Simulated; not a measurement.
Input

```yaml
crystal:
  lattice:
    - [0.0, 1.8883171957, 1.8883171957]
    - [1.8883171957, 0.0, 1.8883171957]
    - [1.8883171957, 1.8883171957, 0.0]
  atoms:
    - { symbol: Si, position: [0.0, 0.0, 0.0] }
hamiltonian:
  xc: pbesol
  pseudopotentials:
    kind: paw
    paw:
      Si: "pseudopotentials/Si.paw"
basis:
  ecutwfc: 420
  fft_grid_basis: typed
kpoints:
  mp_grid: { grid: [16, 16, 16], shift: [0, 0, 0] }
magnetization:
  spin_polarized: false
scf:
  occupations: { method: fermi_dirac, width: 0.1 }
  lower_state_search: "off"
output:
  stress: true
```

Terminal output

```
Warning: the record states the generating functional pbe (its physics header spells it `PBE`), which answers neither for hamiltonian.xc's functional nor for the pbesol family's — results may be inconsistent (PPs are generated against a specific XC)
Engine: dft, aarch64-unknown-linux-gnu
Pseudopotentials: kind: paw
Pseudopotential: Si, paw, valence charge 4, recommended cutoff 420 eV (normal) 
Functional definition: PBEsol
  exchange = pbesol_x
  correlation = pbesol_c
Crystal: 1 atoms, lattice volume = 13.467 Å³
Basis set: ecut = 420 eV, 259 PW (Γ)
Bands: 6, of which v1, the nominal top of the filled ones, is band 2 counted from 1 (1 counted from 0)
Symmetry: 48 space group operations
Space group: Fm-3m (ITA 225), of the structure as read, at distance tolerance 2.4e-5 Å
k-points: 145 of 4096
Non-local potential: Si, projectors of the file, l = 0: 2, l = 1: 2, l = 2: 2
PAW form: soft (Blöchl's): semilocal exchange-correlation on the pseudo side does not see the compensation charge
PAW frozen core: Si, regenerated for the run's functional, and the local potential with it (the file was generated under x = pbe(κ = 0.804, μ = 0.2195149727645171), c = pbe(β = 0.06672455060314922))
PAW one-centre angular grid: Si, 110 points (default); XC on 64 Gauss nodes
Initial density: superposition of atomic densities (neutral atoms: chi_scale 0, normalization atom), corrected by the library's trained network
Initial wavefunctions: pseudopotential atomic-orbital guess
Functional: x = pbesol(κ = 0.804, μ = 0.12345679012345678), c = pbesol(β = 0.046)
SCF iter   1: F=—  HF=-621.084858 eV  |F-HF|=—  |Δ(HF+E_count)|=         —  Δρ=2.14e-3  dr2=3.89e-4  ethr=1.77e-3  ⟨swp⟩=5.0  Hψ=8116  notcnv=0
SCF iter   2: F=—  HF=-621.084786 eV  |F-HF|=—  |Δ(HF+E_count)|=   7.26e-5  Δρ=1.01e-3  dr2=8.34e-5  ethr=9.73e-6  ⟨swp⟩=1.7  Hψ=2147  notcnv=0
SCF iter   3: F=—  HF=-621.084773 eV  |F-HF|=—  |Δ(HF+E_count)|=   1.28e-5  Δρ=7.50e-5  dr2=6.47e-7  ethr=2.09e-6  ⟨swp⟩=2.0  Hψ=1127  notcnv=0
iter 4 did not close the SCF: its close was put off for the readings that it lacked (scf_convergence_deferred on its scf_iter line)
SCF iter   4: F=-621.084773 eV  HF=-621.084773 eV  |F-HF|=2.24e-10  |Δ(HF+E_count)|=   2.31e-7  Δρ=2.35e-5  dr2=4.13e-8  ethr=1.62e-8  ⟨swp⟩=1.7  Hψ=1008  notcnv=0
iter 5 did not close the SCF: its close was put off for the readings that it lacked (scf_convergence_deferred on its scf_iter line)
SCF iter   5: F=-621.084773 eV  HF=-621.084773 eV  |F-HF|=1.03e-10  |Δ(HF+E_count)|=   1.86e-9  Δρ=1.34e-6  dr2=2.35e-10  ethr=1.03e-9  ⟨swp⟩=1.9  Hψ=1073  notcnv=0
SCF iter   6: F=-621.084773 eV  HF=-621.084773 eV  |F-HF|=6.71e-12  |Δ(HF+E_count)|=  8.58e-11  Δρ=3.10e-7  dr2=1.30e-11  ethr=5.88e-12  ⟨swp⟩=1.0  Hψ=2279  notcnv=0
SCF 1 converged in 6 iterations: F = -621.084773 eV  dr2 = 1.30e-11
SCF converged after 6 iterations
Free energy (F): -621.084773 eV
Harris-Foulkes:  -621.084773 eV  (|F-HF|=6.71e-12)
Internal energy: -621.070054 eV  (E = F + TS)
E sigma→0 (E₀):  -621.077414 eV
Entropy (-TS):   -0.014719 eV (-14.719 meV/atom)
Fermi energy:    11.717133 eV
--- Per-component energies (eV) ---
  E_band       = 22.899289
  E_kinetic    = 42.611834
  E_local      = 5.019105  (includes V_loc(G=0)·N_el)
  E_nonlocal   = 25.487873
  E_hartree    = 0.320490
  E_xc         = -56.334740
  E_vxc        = -48.933386  (∫ρ·V_xc dr)
  E_paw        = -498.355974  (= ΣΔE_a)
  E_vpaw       = -1.927126  (= ΣTr[D̂ρ^β])
  E_aug_tail   = 0.000007  (compensation charges beyond the density's cutoff)
  E_ewald      = -139.850209
  E_core_change = 0.031561  (= ΣΔE_core)
  E_smearing   = -0.014719  (= −TS)
  E_closure    = 0.000000  (closes the sum)
  Σ components = -621.084773   (vs F -621.084773, Δ=0.00e0)
--- Stress (GPa, compression-positive) ---
        4.523444       0.000000       0.000000
        0.000000       4.523444      -0.000000
        0.000000       0.000000       4.523444
  P = ⅓ Tr σ = 4.5234 GPa (45.234 kbar)
```

Run time: the PBEsol equation of state behind this took 0.65 s of wall time on 2 threads of Arm Neoverse V1. The host was shared, and the program was a development build.
